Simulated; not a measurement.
Method: DFT PBE, scalar-relativistic, plane waves, PAW. All cells share a 420 eV cutoff and Γ-centred k meshes spaced at most about 0.3 Å⁻¹ (about 0.25 or finer for metals, 2π included). No spin polarisation in the final relaxations.

All energies are static (0 K, no zero-point motion).

Compare these two cells of Al4Te, each relaxed at this level.

A.

```yaml
crystal:
  lattice:
    - [6.28754, 0.00000, 0.00000]
    - [0.00000, 6.28754, 0.00000]
    - [0.00000, 0.00000, 4.87400]
  atoms:
    - { symbol: Al, position: [0.20685, 0.50000, 0.50000] }
    - { symbol: Al, position: [0.79315, 0.50000, 0.50000] }
    - { symbol: Al, position: [0.50000, 0.79315, 0.50000] }
    - { symbol: Al, position: [0.50000, 0.20685, 0.50000] }
    - { symbol: Te, position: [0.50000, 0.50000, 0.00000] }
```

B.

```yaml
crystal:
  lattice:
    - [-1.93083, 1.93083, 6.96613]
    - [1.93083, -1.93083, 6.96613]
    - [1.93083, 1.93083, -6.96613]
  atoms:
    - { symbol: Al, position: [0.25000, 0.75000, 0.50000] }
    - { symbol: Al, position: [0.75000, 0.25000, 0.50000] }
    - { symbol: Al, position: [0.39603, 0.39603, 0.00000] }
    - { symbol: Al, position: [0.60397, 0.60397, 0.00000] }
    - { symbol: Te, position: [0.00000, 0.00000, 0.00000] }
```

Task: Which form is favoured at zero pressure, and by what margin per atom?

Result: B is lower, by 0.40 eV/atom. A has space group P4/mmm (No. 123), 38.5 Å³/atom and no gap on its mesh; B has space group I4/mmm (No. 139), 20.8 Å³/atom and no gap. Counting Al atoms around Te (those within 1.25 times the shortest such distance or 1.15 times the sum of covalent radii; the shortest distance is added where it is long for a bond), A has Te 8 and B has Te 8 from 3.1 Å. The denser one is the lower, and pressure would at first widen the difference. Even the lower one lies +0.16 eV/atom against the reference forms of the elements (uncorrected), so neither is stable at this level. Both come from invented guesses.

These runs have no spin–orbit coupling, which can matter for Te. Cells relaxed within their symmetry can be saddle points.

Of two of the runs behind this (PBE cell relaxation; inputs of 5 atoms), the shorter took 65 s of wall time and the longer 3.9 min, on one thread of Arm Neoverse V1. Launch command: `dft run input.yaml --threads 1 --pin off --max-ram 2560MiB --backend cpu --events-out ev --progress --plain --runs-dir out`. The hosts were shared with other jobs. The program was a development build.
